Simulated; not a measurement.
## ThTe in the CsCl-type structure

Computed with an electronic-structure code (plane waves, PAW, 420 eV cutoff): PBE, scalar-relativistic, no spin polarisation, Γ-centred 10×10×10 mesh, 0.05 eV Gaussian smearing; PAW files: the program's generated set soft_2.

```
CELL_PARAMETERS angstrom
3.85034 0.00000 0.00000
0.00000 3.85034 0.00000
0.00000 0.00000 3.85034
ATOMIC_POSITIONS crystal
Th 0.00000 0.00000 0.00000
Te 0.50000 0.50000 0.50000
```

The start was a prototype's sites filled with these elements; the Crystallography Open Database holds the compound in this structure.

The run above is the reference. The same cell was run again with other input settings; several of them aren't fit for production, so the rows show the settings' effect and aren't properties of the material.

```tsv
keys changed	outcome	ΔE (meV/atom)	P (GPa)	gap on the mesh (eV)	cell moment (μB)	largest force component (eV/Å)	SCF iterations	rough core-seconds	new warnings
none (reference)	converged	0.0	0.0	metal	–	0.000	–	–	–
scf.convergence.dr2_threshold: 1e-08; hamiltonian.xc: "pbe" → "r2scan"	converged	–	0.8	metal	–	0.000	8	3	cutoff below recommended; stress scf threshold loose
scf.occupations.width: 0.05 → null; scf.occupations.method: "gaussian" → "tetrahedron_uncorrected"; basis.xc_grid: 3	converged	18.4	0.3	metal	–	0.000	7	1.9	band table not solved further
kpoints.mp_grid.grid: [10, 10, 10] → [8, 8, 8]; scf.mixing.algorithm: "broyden"; scf.mixing.beta: 0.05; scf.mixing.ndim: 8	converged	12.8	0.4	metal	–	0.000	11	1.2	–
scf.eigensolver.kind: "davidson"	converged	0.0	0.0	metal	–	0.000	7	1.9	–
accuracy: "medium"	converged	0.0	0.0	metal	–	0.000	6	1.4	–
```

These changes also left energy (to 0.1 meV/atom), pressure, gap, moment and forces as in the reference: scf.mixing.algorithm: "broyden"; scf.mixing.beta: 0.2; scf.mixing.ndim: 2 | scf.algorithm: "direct_min"; scf.initial_density.chi_scale: 0.3 | scf.lower_state_search: "off"; scf.occupations.method: "gaussian" → "cold"; scf.occupations.width: 0.05 → 0.1.

ΔE is the energy with the smearing extrapolated to zero. It is left out where the change alters the Hamiltonian or the spin treatment. The varied runs start from atomic densities (corrected by the program's trained start where that serves), with the default search for lower states unless a row changes it.

Problem. What happens with these changes: hamiltonian.xc: "pbe" → "lda"?

Solution. outcome converged, P (GPa) -5.1, gap on the mesh (eV) metal, largest force component (eV/Å) 0.000, SCF iterations 6, rough core-seconds 1.4.

Changing scf.eigensolver.kind only steers the path to self-consistency, so the energy stays within 0.5 meV/atom.

Of the reference: For elements this heavy, spin–orbit coupling would shift levels and gaps; it isn't included here.
